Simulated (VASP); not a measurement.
CdO, 2 atoms in the cell. It takes space group Pm-3m (No. 221, cubic). The conventional cell has a = 2.672 Å, b = 2.672 Å, c = 2.672 Å, α = 90.00°, β = 90.00°, γ = 90.00°. Cd (site symmetry m-3m) is surrounded by 8 O at 2.31 Å. O (site symmetry m-3m) is surrounded by 8 Cd at 2.31 Å. The cell was built by a generator and needn't be a form met in nature.

```yaml
Program: VASP 6.6.1
Task: relaxation of cell and atoms
Functional: PBE
Potentials_or_basis: VASP PAW PBE potentials, release 64 (Cd, O)
Cutoff: 520 eV
k_mesh: 20 × 20 × 20
Occupations: gaussian, width 0.1 eV
Spin: no spin polarisation
Target_pressure: 75 GPa
Further_INCAR_settings: ALGO = Fast; EDIFF = 1e-07; IBRION = 2; EDIFFG = -0.002; NSW = 80; ISIF = 3
Target_pressure: 75 GPa
```

Potentials or basis: VASP PAW PBE potentials, release 64 (Cd, O).

Run with:

```console
$ cat potpaw_PBE.64/Cd/POTCAR potpaw_PBE.64/O/POTCAR > POTCAR
$ mpirun -np 1 vasp_std > vasp.out
```

Hardware: 1 thread of Intel(R) Xeon(R) Platinum 8259CL CPU @ 2.50GHz (Skylake/Cascade Lake), with other jobs on the host.

Task: Estimate the wall time of this run.

Result: It took 47 s on 1 thread of Intel(R) Xeon(R) Platinum 8259CL CPU @ 2.50GHz (Skylake/Cascade Lake) (shared host), peak memory 0.19 GiB. Counts: scf iterations 14, k points 286, ion steps 1.
